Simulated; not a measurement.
PtSeS4 (P-3m1) at 2 levels of theory

One geometry, relaxed with PBE; plane waves with PAW potentials, scalar-relativistic unless the row names spin-orbit coupling. No spin polarisation but for the spin–orbit row. Gaps are the least over mesh and band path; pressure is positive in compression.

```yaml
crystal:
  lattice:
    - [3.57894, 0.00000, 0.00000]
    - [-1.78947, 3.09945, 0.00000]
    - [0.00000, 0.00000, 12.99696]
  atoms:
    - { symbol: Pt, position: [0.00000, 0.00000, 0.50000] }
    - { symbol: Se, position: [0.00000, 0.00000, 0.00000] }
    - { symbol: S, position: [0.66667, 0.33333, 0.59433] }
    - { symbol: S, position: [0.66667, 0.33333, 0.11260] }
    - { symbol: S, position: [0.33333, 0.66667, 0.88740] }
    - { symbol: S, position: [0.33333, 0.66667, 0.40567] }
```

```
level  cutoff (eV)   k mesh  gap (eV)  pressure (GPa)
  PBE          420  12×12×2      0.84             0.0
```

**Question.** What comes out on the same cell with PBE with spin-orbit coupling?

**Answer.**
| level | cutoff (eV) | k mesh | gap (eV) | pressure (GPa) |
| --- | --- | --- | --- | --- |
| PBE with spin-orbit coupling | 420 | 12×12×2 | 0.82 | 0.1 |

Spin-orbit coupling matters for the bands of heavy elements and enters only rows that name it. The cell holds layers, chains or molecules and no dispersion correction was added, so their binding is poorly described.

The cell was found from a structure generator's guess, not taken from experiment.

Wall time of the runs with 6 atoms in the input, where recorded: PBE cell relaxation, 17 s; PBE single point, 76 s; PBE single point with spin-orbit coupling, 2.3 min. They ran on one thread of Intel Xeon Platinum 8488C (Sapphire Rapids). Each time covers all that its run computed. The hosts were shared, so the times are rough. The program was a development build.
